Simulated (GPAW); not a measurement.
# NbW (Fm-3m) in GPAW: notebook

One crystal, NbW, is run at these levels: PW91, RPBE, SCAN, AM05, BLYP; tasks: relaxation of cell and atoms.

Program: GPAW 26.7.0. These are calculated values, not measurements. Logs are shortened: lines on timing, memory, paths and dates and some standing lists are left out, and cuts for length are marked. The log counts tension as positive stress, the text compression.

**1. The structure**

Symmetry: Fm-3m, No. 225, cubic system. Conventional cell: a = 5.359 Å, b = 5.359 Å, c = 5.359 Å, α = 90.00°, β = 90.00°, γ = 90.00°. Around Nb (site symmetry m-3m) lie 6 W at 2.68 Å. W (site symmetry m-3m) has 6 Nb at 2.68 Å as nearest neighbours.

The cell was built by a generator and needn't be a form met in nature.

**2. Relaxation of cell and atoms, PW91**

The input, run.py:

```python
from ase.filters import FrechetCellFilter
from ase.io import read, write
from ase.optimize import BFGS
from gpaw import GPAW, PW, setup_paths

setup_paths.insert(0, '.')

atoms = read('POSCAR')

calc = GPAW(mode=PW(600),
            xc='GGA_X_PW91+GGA_C_PW91',
            kpts={'size': (6, 6, 6), 'gamma': True},
            occupations={'name': 'fermi-dirac', 'width': 0.05},
            nbands=26,
            convergence={'density': 1e-05, 'energy': 1e-05},
            maxiter=150,
            txt='gpaw.txt')
atoms.calc = calc
opt = BFGS(FrechetCellFilter(atoms), trajectory='relax.traj', logfile='-')
done = opt.run(fmax=0.02, steps=60)
calc.write('gs.gpw')
write('result.traj', atoms)
print('Converged:', done)
print('Cell:', atoms.cell.cellpar().round(4))
print('Volume:', round(atoms.get_volume(), 4))
print(atoms.get_scaled_positions().round(5))
```

The input, POSCAR:

```
NbW
1.0
    0.0000000000      2.6793400000      2.6793400000
    2.6793400000      0.0000000000      2.6793400000
    2.6793400000      2.6793400000      0.0000000000
Nb W
1 1
Direct
    0.0000000000      0.0000000000      0.0000000000
    0.5000000000      0.5000000000      0.5000000000
```

Potentials or basis: PAW data sets generated in the run's folder for this functional, pw.

Run with:

```
gpaw-setup -f GGA_X_PW91+GGA_C_PW91 Nb W
OMP_NUM_THREADS=1 python run.py
```

gpaw.txt:

```text
__  _  _
 | _ |_)|_||  |
 |__||  | ||/\| - 26.7.0

Input parameters:
  mode=PW(ecut=600.0),
  convergence={'density': 1e-05, 'energy': 1e-05},
  kpts=MonkhorstPack(size=(6, 6, 6), gamma=True),
  maxiter=150,
  nbands=26,
  occupations=Occupations(name='fermi-dirac', width=0.05),
  xc=XC(name='GGA_X_PW91+GGA_C_PW91')

Diagonalizing LCAO Hamiltonian
Converting LCAO to pw mode

               W

       Nb

Atoms  # Å, Bohr magnetons
|   | symbol |        x |        y |        z |    initial magnetic moments |
|---|--------|----------|----------|----------|-----------------------------|
| 0 |     Nb | 0.000000 | 0.000000 | 0.000000 | ( 0.0000,  0.0000,  0.0000) |
| 1 |      W | 2.679340 | 2.679340 | 2.679340 | ( 0.0000,  0.0000,  0.0000) |

Unit cell  # Å
| periodic |        x |        y |        z |  lengths |    angles |
|----------|----------|----------|----------|----------|-----------|
|      yes | 0.000000 | 2.679340 | 2.679340 | 3.789159 | 60.000000 |
|      yes | 2.679340 | 0.000000 | 2.679340 | 3.789159 | 60.000000 |
|      yes | 2.679340 | 2.679340 | 0.000000 | 3.789159 | 60.000000 |

Number of symmetries: 48
Symmetry operations  # r_c * U_cc + t_c -> r_c
|    | kind |            matrix            |
|----|------|------------------------------|
|  0 |  σ   |  1, 0, 0,  1, 0,-1,  1,-1, 0 |
|  1 |  C2  |  1, 0, 0,  1,-1, 0,  1, 0,-1 |
|  2 |  E   |  1, 0, 0,  0, 1, 0,  0, 0, 1 |
|  3 |  σ   |  1, 0, 0,  0, 0, 1,  0, 1, 0 |
|  4 |  C4  |  1, 0,-1,  1, 0, 0,  1,-1, 0 |
|  5 |  S6  |  1, 0,-1,  1,-1, 0,  1, 0, 0 |
|  6 |  σ   |  1, 0,-1,  0, 1,-1,  0, 0,-1 |
|  7 |  C3  |  1, 0,-1,  0, 0,-1,  0, 1,-1 |
|  8 |  S6  |  1,-1, 0,  1, 0, 0,  1, 0,-1 |
|  9 |  C4  |  1,-1, 0,  1, 0,-1,  1, 0, 0 |
| 10 |  C3  |  1,-1, 0,  0,-1, 1,  0,-1, 0 |
| 11 |  σ   |  1,-1, 0,  0,-1, 0,  0,-1, 1 |
| 12 |  σ   |  0, 1, 0,  1, 0, 0,  0, 0, 1 |
| 13 |  C4  |  0, 1, 0,  0, 1,-1, -1, 1, 0 |
| 14 |  C3  |  0, 1, 0,  0, 0, 1,  1, 0, 0 |
| 15 |  S6  |  0, 1, 0, -1, 1, 0,  0, 1,-1 |
| 16 |  C2  |  0, 1,-1,  1, 0,-1,  0, 0,-1 |
| 17 |  σ   |  0, 1,-1,  0, 1, 0, -1, 1, 0 |
| 18 |  S4  |  0, 1,-1,  0, 0,-1,  1, 0,-1 |
| 19 |  C4  |  0, 1,-1, -1, 1, 0,  0, 1, 0 |
| 20 |  C3  |  0, 0, 1,  1, 0, 0,  0, 1, 0 |
| 21 |  σ   |  0, 0, 1,  0, 1, 0,  1, 0, 0 |
| 22 |  S6  |  0, 0, 1,  0,-1, 1, -1, 0, 1 |
| 23 |  C4  |  0, 0, 1, -1, 0, 1,  0,-1, 1 |
| 24 |  S4  |  0, 0,-1,  1, 0,-1,  0, 1,-1 |
| 25 |  C3  |  0, 0,-1,  0, 1,-1,  1, 0,-1 |
| 26 |  C2  |  0, 0,-1,  0,-1, 0, -1, 0, 0 |
| 27 |  S6  |  0, 0,-1, -1, 0, 0,  0,-1, 0 |
| 28 |  S4  |  0,-1, 1,  1,-1, 0,  0,-1, 0 |
| 29 |  C4  |  0,-1, 1,  0, 0, 1, -1, 0, 1 |
| 30 |  C2  |  0,-1, 1,  0,-1, 0,  1,-1, 0 |
| 31 |  σ   |  0,-1, 1, -1, 0, 1,  0, 0, 1 |
| 32 |  C3  |  0,-1, 0,  1,-1, 0,  0,-1, 1 |
| 33 |  S6  |  0,-1, 0,  0, 0,-1, -1, 0, 0 |
[... 178 lines left out ...]
Fermi level: 10.759
Eigenvalues  # (at kpt = [0.000, 0.000, 0.000])
| band index |      eig [eV] | occ [0-2] |
|------------|---------------|-----------|
|          0 |       -62.619 |     2.000 |
|        ... |               |           |
|          6 |       -19.819 |     2.000 |
|          7 |       -19.819 |     2.000 |
|          8 |         3.928 |     2.000 |
|          9 |         7.406 |     2.000 |
|         10 |         7.406 |     2.000 |
|         11 |         7.775 |     2.000 |
[... 8 lines left out ...]
|         20 |        22.620 |     0.000 |
|         21 |        22.620 |     0.000 |
|        ... |               |           |
|         25 |        25.804 |     0.000 |

No gap
No difference between direct/indirect transitions

Stress tensor  # eV/Ang^3
|         x |         y |        z |
|-----------|-----------|----------|
|  0.003740 | -0.000000 | 0.000000 |
| -0.000000 |  0.003740 | 0.000000 |
|  0.000000 |  0.000000 | 0.003740 |

Forces  # eV/Ang
|        x |        y |        z |
|----------|----------|----------|
| -0.00000 |  0.00000 |  0.00000 |  # Nb   0
| -0.00000 | -0.00000 | -0.00000 |  # W    1

Interpolating wave functions to new cell

               W

       Nb

[... 42 lines left out ...]
| 32 |  C3  |  0,-1, 0,  1,-1, 0,  0,-1, 1 |
| 33 |  S6  |  0,-1, 0,  0, 0,-1, -1, 0, 0 |
[... 176 lines left out ...]
Fermi level: 10.781
Eigenvalues  # (at kpt = [0.000, 0.000, 0.000])
| band index |      eig [eV] | occ [0-2] |
|------------|---------------|-----------|
|          0 |       -62.596 |     2.000 |
|        ... |               |           |
|          6 |       -19.794 |     2.000 |
|          7 |       -19.794 |     2.000 |
|          8 |         3.945 |     2.000 |
|          9 |         7.421 |     2.000 |
|         10 |         7.421 |     2.000 |
|         11 |         7.790 |     2.000 |
[... 8 lines left out ...]
|         20 |        22.662 |     0.000 |
|         21 |        22.662 |     0.000 |
|        ... |               |           |
|         25 |        25.840 |     0.000 |

No gap
No difference between direct/indirect transitions

Stress tensor  # eV/Ang^3
|         x |         y |         z |
|-----------|-----------|-----------|
|  0.002218 | -0.000000 | -0.000000 |
| -0.000000 |  0.002218 | -0.000000 |
| -0.000000 | -0.000000 |  0.002218 |

Forces  # eV/Ang
|        x |        y |       z |
|----------|----------|---------|
|  0.00000 | -0.00000 | 0.00000 |  # Nb   0
| -0.00000 |  0.00000 | 0.00000 |  # W    1

Interpolating wave functions to new cell

               W

       Nb

Atoms  # Å, Bohr magnetons
|   | symbol |         x |        y |         z |    initial magnetic moments |
|---|--------|-----------|----------|-----------|-----------------------------|
| 0 |     Nb | -0.000000 | 0.000000 | -0.000000 | ( 0.0000,  0.0000,  0.0000) |
| 1 |      W |  2.675966 | 2.675966 |  2.675966 | ( 0.0000,  0.0000,  0.0000) |

Unit cell  # Å
| periodic |        x |        y |        z |  lengths |    angles |
|----------|----------|----------|----------|----------|-----------|
|      yes | 0.000000 | 2.675966 | 2.675966 | 3.784387 | 60.000000 |
|      yes | 2.675966 | 0.000000 | 2.675966 | 3.784387 | 60.000000 |
|      yes | 2.675966 | 2.675966 | 0.000000 | 3.784387 | 60.000000 |

Number of symmetries: 48
Symmetry operations  # r_c * U_cc + t_c -> r_c
|    | kind |            matrix            |
|----|------|------------------------------|
|  0 |  σ   |  1, 0, 0,  1, 0,-1,  1,-1, 0 |
|  1 |  C2  |  1, 0, 0,  1,-1, 0,  1, 0,-1 |
|  2 |  E   |  1, 0, 0,  0, 1, 0,  0, 0, 1 |
|  3 |  σ   |  1, 0, 0,  0, 0, 1,  0, 1, 0 |
|  4 |  C4  |  1, 0,-1,  1, 0, 0,  1,-1, 0 |
|  5 |  S6  |  1, 0,-1,  1,-1, 0,  1, 0, 0 |
|  6 |  σ   |  1, 0,-1,  0, 1,-1,  0, 0,-1 |
|  7 |  C3  |  1, 0,-1,  0, 0,-1,  0, 1,-1 |
|  8 |  S6  |  1,-1, 0,  1, 0, 0,  1, 0,-1 |
|  9 |  C4  |  1,-1, 0,  1, 0,-1,  1, 0, 0 |
| 10 |  C3  |  1,-1, 0,  0,-1, 1,  0,-1, 0 |
| 11 |  σ   |  1,-1, 0,  0,-1, 0,  0,-1, 1 |
| 12 |  σ   |  0, 1, 0,  1, 0, 0,  0, 0, 1 |
| 13 |  C4  |  0, 1, 0,  0, 1,-1, -1, 1, 0 |
| 14 |  C3  |  0, 1, 0,  0, 0, 1,  1, 0, 0 |
| 15 |  S6  |  0, 1, 0, -1, 1, 0,  0, 1,-1 |
| 16 |  C2  |  0, 1,-1,  1, 0,-1,  0, 0,-1 |
| 17 |  σ   |  0, 1,-1,  0, 1, 0, -1, 1, 0 |
| 18 |  S4  |  0, 1,-1,  0, 0,-1,  1, 0,-1 |
| 19 |  C4  |  0, 1,-1, -1, 1, 0,  0, 1, 0 |
| 20 |  C3  |  0, 0, 1,  1, 0, 0,  0, 1, 0 |
| 21 |  σ   |  0, 0, 1,  0, 1, 0,  1, 0, 0 |
| 22 |  S6  |  0, 0, 1,  0,-1, 1, -1, 0, 1 |
| 23 |  C4  |  0, 0, 1, -1, 0, 1,  0,-1, 1 |
| 24 |  S4  |  0, 0,-1,  1, 0,-1,  0, 1,-1 |
| 25 |  C3  |  0, 0,-1,  0, 1,-1,  1, 0,-1 |
| 26 |  C2  |  0, 0,-1,  0,-1, 0, -1, 0, 0 |
| 27 |  S6  |  0, 0,-1, -1, 0, 0,  0,-1, 0 |
| 28 |  S4  |  0,-1, 1,  1,-1, 0,  0,-1, 0 |
| 29 |  C4  |  0,-1, 1,  0, 0, 1, -1, 0, 1 |
| 30 |  C2  |  0,-1, 1,  0,-1, 0,  1,-1, 0 |
| 31 |  σ   |  0,-1, 1, -1, 0, 1,  0, 0, 1 |
| 32 |  C3  |  0,-1, 0,  1,-1, 0,  0,-1, 1 |
| 33 |  S6  |  0,-1, 0,  0, 0,-1, -1, 0, 0 |
[... 176 lines left out ...]
Fermi level: 10.813
Eigenvalues  # (at kpt = [0.000, 0.000, 0.000])
| band index |      eig [eV] | occ [0-2] |
|------------|---------------|-----------|
|          0 |       -62.562 |     2.000 |
|        ... |               |           |
|          6 |       -19.758 |     2.000 |
|          7 |       -19.758 |     2.000 |
|          8 |         3.969 |     2.000 |
|          9 |         7.443 |     2.000 |
|         10 |         7.443 |     2.000 |
|         11 |         7.811 |     2.000 |
[... 8 lines left out ...]
|         20 |        22.724 |     0.000 |
|         21 |        22.724 |     0.000 |
|        ... |               |           |
|         25 |        25.894 |     0.000 |

No gap
No difference between direct/indirect transitions

Stress tensor  # eV/Ang^3
|         x |         y |         z |
|-----------|-----------|-----------|
| -0.000011 |  0.000000 |  0.000000 |
|  0.000000 | -0.000011 |  0.000000 |
|  0.000000 |  0.000000 | -0.000011 |

Forces  # eV/Ang
|       x |        y |       z |
|---------|----------|---------|
| 0.00000 | -0.00000 | 0.00000 |  # Nb   0
| 0.00000 |  0.00000 | 0.00000 |  # W    1

# Writing to gs.gpw (mode='')
```

Run time: 35 s. Hardware: 1 thread of Arm Neoverse V2, shared host; peak memory 0.17 GiB.

Results:

```
Free energy                            : -19.5484 eV
Relaxed volume                         : 19.16 Å³/atom
Relaxed cell                           : a = 3.784 Å, b = 3.784 Å, c = 3.784 Å, α = 60.00°, β = 60.00°, γ = 60.00°
Space group after relaxing (to 0.05 Å) : Fm-3m (No. 225)
Energy gained by relaxing              : 0.2 meV/atom
Ionic steps                            : 3
Pressure after relaxing                : 0.0 GPa
Band gap on the k mesh                 : none (metal or under the smearing width)
```

The path:
```
step  energy change (eV)  largest force (eV/Å)  pressure (GPa)  volume (Å³)
   1              0.0000                0.0000           -0.60        38.47
   2             -0.0002                0.0000           -0.36        38.41
   3             -0.0003                0.0000            0.00        38.32
```

Final structure:
```cif
data_structure
_symmetry_space_group_name_H-M 'P 1'
_symmetry_Int_Tables_number 1
_cell_length_a 3.7844
_cell_length_b 3.7844
_cell_length_c 3.7844
_cell_angle_alpha 60.000
_cell_angle_beta 60.000
_cell_angle_gamma 60.000
_cell_volume 38.32
loop_
_atom_site_label
_atom_site_type_symbol
_atom_site_fract_x
_atom_site_fract_y
_atom_site_fract_z
_atom_site_occupancy
Nb1 Nb 0.00000 0.00000 0.00000 1
W1 W 0.50000 0.50000 0.50000 1
```

Caveat: the real-space grid changes only in steps as the cell moves.

[end of part 1 of 2]
